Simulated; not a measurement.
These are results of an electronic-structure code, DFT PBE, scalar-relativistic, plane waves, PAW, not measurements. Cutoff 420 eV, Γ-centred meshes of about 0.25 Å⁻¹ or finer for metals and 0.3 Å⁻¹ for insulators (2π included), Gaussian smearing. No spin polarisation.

All energies are static (0 K, no zero-point motion).

Two relaxed structures of Mg2Cd3S2:

A. Space group P-3m1 (No. 164), trigonal, a = 4.213 Å, c = 12.432 Å. Around Mg lie 3 S at 2.45 Å, 1 S at 2.62 Å and 3 Mg at 3.36 Å; around Cd on a site of symmetry 3m lie 3 Cd at 2.92 Å and 1 S at 3.14 Å; Cd on a site of symmetry -3m has 6 Cd at 2.92 Å; S is surrounded by 3 Mg at 2.45 Å, 1 Mg at 2.62 Å and 1 Cd at 3.14 Å.

B. Space group R-3m (No. 166), trigonal, a = 4.226 Å, c = 35.770 Å. Around Mg lie 4 S at 2.46–2.60 Å and 3 Mg at 3.35 Å; Cd on a site of symmetry 3m has 3 Cd at 2.92 Å; Cd on a site of symmetry -3m is surrounded by 6 Cd at 2.92 Å; around S lie 4 Mg at 2.46–2.60 Å.

Question: Which would you expect to be lower, and how large is the difference?

Answer: They are level within the accuracy (5 meV/atom apart, with A the lower in these runs). A has space group P-3m1 (No. 164), 27.3 Å³/atom and no gap on its mesh; B has space group R-3m (No. 166), 26.3 Å³/atom and no gap. Counting Cd or Mg atoms around S (for each partner element, those within 1.25 times its shortest distance or 1.15 times the sum of covalent radii, where it is the nearest in units of that sum or under 1.3; a plus sign parts groups by distance over the sum of covalent radii), A has S 4+1 and B has S 4. Both come from trial cells of a structure search, whose lowest cell (I4/mmm, 25.3 Å³/atom) lies 39 meV/atom below the lower of the two.

For metals, differences of a few meV/atom aren't resolved. With atoms moved at random, A came back. B had no clear such test and can be a saddle point. Some types were kept out of the candidates beforehand, so the set may lack a known form.

Cost: 3 of the runs behind this (PBE cell relaxation; inputs of 7 atoms) took 84 s to 6.1 min of wall time each, on one thread of Intel Xeon 6975P-C (Granite Rapids). Launch command: `dft run input.yaml --threads 1 --pin off --max-ram 2560MiB --backend cpu --events-out ev --progress --plain --runs-dir out`. The hosts were shared with other jobs. The program was a development build.
